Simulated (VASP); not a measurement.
# GaCo, energy difference of two geometries: which settings are enough?

GaCo, Pm-3m (no. 221), 2 atoms in the cell. R2SCAN, energy difference of two geometries; PAW potentials Ga_d, Co (PBE set). VASP 6.6.1.

Wanted: energy difference within 2.5 meV/atom.

What the run is for: energy difference; Second geometry: volume scaled by 1.04.

The series start from Plane-wave cutoff (eV): 370; Smearing width (eV): 0.1; k-point mesh: 13 × 13 × 13; Precision mode (PREC): Accurate; Aspherical gradient terms in the spheres (LASPH): yes; Electronic algorithm: ALGO=Normal. Each series keeps the choices made before it, and each single choice may use up half of a tolerance. Times cover all steps of a run.

## Plane-wave cutoff (eV)

| Plane-wave cutoff (eV) | Energy difference (meV/atom) |
|---|---|
| 230 | 19.1 |
| 280 | 23.1 |
| 330 | 22.7 |
| 370 | 22.8 |
| 430 | 23.2 |
| 500 | 23.1 |
| 600 (reference) | 23.1 |

Chosen: 280, the loosest value from which every tighter one stays within half of the tolerance.

## Smearing width (eV)

| Smearing width (eV) | Energy difference (meV/atom) |
|---|---|
| 0.4 | 23.0 |
| 0.3 | 22.6 |
| 0.2 | 22.8 |
| 0.15 | 23.0 |
| 0.1 | 23.1 |
| 0.05 (reference) | 23.2 |

Chosen: 0.4.

These runs use the 13 × 13 × 13 mesh, and narrower widths need denser meshes.

## k-point mesh

| k-point mesh | Energy difference (meV/atom) |
|---|---|
| 4 × 4 × 4 | 23.0 |
| 5 × 5 × 5 | 22.7 |
| 7 × 7 × 7 | 22.9 |
| 8 × 8 × 8 | 22.6 |
| 10 × 10 × 10 | 22.9 |
| 13 × 13 × 13 | 23.0 |
| 15 × 15 × 15 | 23.2 |
| 18 × 18 × 18 | 23.2 |
| 21 × 21 × 21 (reference) | 23.2 |

Chosen: 4 × 4 × 4.

## Precision mode (PREC)

| Precision mode (PREC) | Energy difference (meV/atom) | Time (s) |
|---|---|---|
| SingleN | 15.8 | 15 |
| Normal | 20.0 | 16 |
| Single | 22.7 | 17 |
| Accurate (reference) | 23.0 | 18 |

Chosen: Single.

## Aspherical gradient terms in the spheres (LASPH)

| Aspherical gradient terms in the spheres (LASPH) | Energy difference (meV/atom) | Time (s) |
|---|---|---|
| yes | 22.7 | 17 |
| no | 19.4 | 6.6 |

Chosen: yes; no other choice that stays within half of the tolerance saves 30 % of the time.

## Electronic algorithm

| Electronic algorithm | Energy difference (meV/atom) | Time (s) |
|---|---|---|
| ALGO=Normal | 22.7 | 17 |
| ALGO=Fast | 22.7 | 18 |
| ALGO=VeryFast | 22.7 | 25 |
| ALGO=All ISEARCH=1 | 22.7 | 40 |
| ALGO=All ISEARCH=0 | 22.7 | 39 |
| ALGO=Damped TIME=0.4 | 22.7 | 55 |
| ALGO=Damped TIME=0.1 | 22.7 | 106 |

Chosen: ALGO=Normal.

## All choices together

| Input | Energy difference (meV/atom) |
|---|---|
| the program's defaults (naive) | 27.4 |
| chosen settings | 22.7 |
| reference settings throughout | 23.0 |

The tolerance is met.

## The input

INCAR:
```
SYSTEM = GaCo
METAGGA = R2SCAN ; ISPIN = 2
MAGMOM = 0 2 ; LORBIT = 11
ISMEAR = 1 ; SIGMA = 0.4
LWAVE = .FALSE. ; LCHARG = .FALSE.
ISIF = 2 ; PREC = Single
LASPH = .TRUE. ; LREAL = .FALSE.
ALGO = Normal ; EDIFF = 1E-6
NELM = 200 ; GGA_COMPAT = .FALSE.
ENCUT = 280 ; LMAXMIX = 4
LMIXTAU = .TRUE. ; KPAR = 4
```

KPOINTS:
```
Automatic mesh
0
Gamma
  4 4 4
  0 0 0
```

POSCAR.step1:
```
GaCo
1.0
    2.8780000000      0.0000000000      0.0000000000
    0.0000000000      2.8780000000      0.0000000000
    0.0000000000      0.0000000000      2.8780000000
Ga Co
1 1
Direct
    0.5000000000      0.5000000000      0.5000000000
    0.0000000000      0.0000000000      0.0000000000
```

POSCAR.step2:
```
GaCo
1.0
    2.9158727642      0.0000000000      0.0000000000
    0.0000000000      2.9158727642      0.0000000000
    0.0000000000      0.0000000000      2.9158727642
Ga Co
1 1
Direct
    0.5000000000      0.5000000000      0.5000000000
    0.0000000000      0.0000000000      0.0000000000
```

Commands (each step's output is kept before the next begins):
```
cat potpaw_PBE.64/Ga_d/POTCAR potpaw_PBE.64/Co/POTCAR > POTCAR
cp POSCAR.step1 POSCAR
mpirun -np 4 vasp_std > vasp.out
cp POSCAR.step2 POSCAR
mpirun -np 4 vasp_std > vasp.out
```

The chosen input took VASP 6.6.1 17 s on 4 cores (AMD EPYC 7R13 (Zen 3)), a shared host.

## An input that fails: mixing far too strong

VASP's message: ERROR FEXCF: supplied exchange-correlation table is too small, maximal index : 5683.

Changes against the starting input:
```
- NELM = 200
+ NELM = 86
+ IMIX = 1
+ AMIX = 2.5
+ BMIX = 0.0001
```
